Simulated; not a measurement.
These are results of an electronic-structure code, DFT PBE, scalar-relativistic, plane waves, PAW, not measurements. Settings: cutoff 420 eV, Γ-centred meshes spaced at most about 0.3 Å⁻¹, and about 0.25 Å⁻¹ or finer for metals (2π included), Gaussian smearing. Spin is collinear in cells that carry moments; the others ran without spin or lost their moments.

All energies are static (0 K, no zero-point motion).

Two relaxed structures of Sc5Mo:

A. (parallel moments up to 0.3 μB)

Space group P6/mmm (No. 191). a = 4.957 Å, b = 4.957 Å, c = 6.062 Å, α = 90.00°, β = 90.00°, γ = 120.00°
```json
{"atom": "Sc", "site": "4h", "symmetry": "3m.", "x": "0.6667", "y": "0.3333", "z": "0.7357"}
{"atom": "Sc", "site": "1a", "symmetry": "6/mmm", "x": "0.0000", "y": "0.0000", "z": "0.0000"}
{"atom": "Mo", "site": "1b", "symmetry": "6/mmm", "x": "0.0000", "y": "0.0000", "z": "0.5000"}
```

B. (no moments)

Space group P4/mmm (No. 123). a = 3.349 Å, b = 3.349 Å, c = 12.172 Å, α = 90.00°, β = 90.00°, γ = 90.00°
```csv
atom,site,symmetry,x,y,z
Sc,2h,4mm,0.5000,0.5000,0.3210
Sc,2g,4mm,0.0000,0.0000,0.1281
Sc,1b,4/mmm,0.0000,0.0000,0.5000
Mo,1c,4/mmm,0.5000,0.5000,0.0000
```

Task: Which is lower in energy, and by how much?

Result: B is lower, by 63 meV/atom. A has space group P6/mmm (No. 191), 21.5 Å³/atom and no gap on its mesh; B has space group P4/mmm (No. 123), 22.8 Å³/atom and no gap. Counting all near atoms (those within 1.25 times the shortest distance at each site; a plus sign parts nearer from farther groups; a slash parts the counts of unlike sites), A has Sc 4+7/14, Mo 14 and B has Sc 12/12+1/4+9, Mo 8+4. Their magnetic states differ too. The lower one is the more open, so pressure narrows the difference. Even the lower one lies +0.12 eV/atom against the reference forms of the elements (uncorrected), so neither is stable at this level. Both come from invented guesses. The lowest form computed isn't among them: it has space group P4/nmm (No. 129), 22.9 Å³/atom and lies 77 meV/atom below the best shown.

Another magnetic order may lie lower. Cells relaxed within their symmetry can be saddle points. Some candidate types were left out of the draw beforehand, so a known form may be missing.
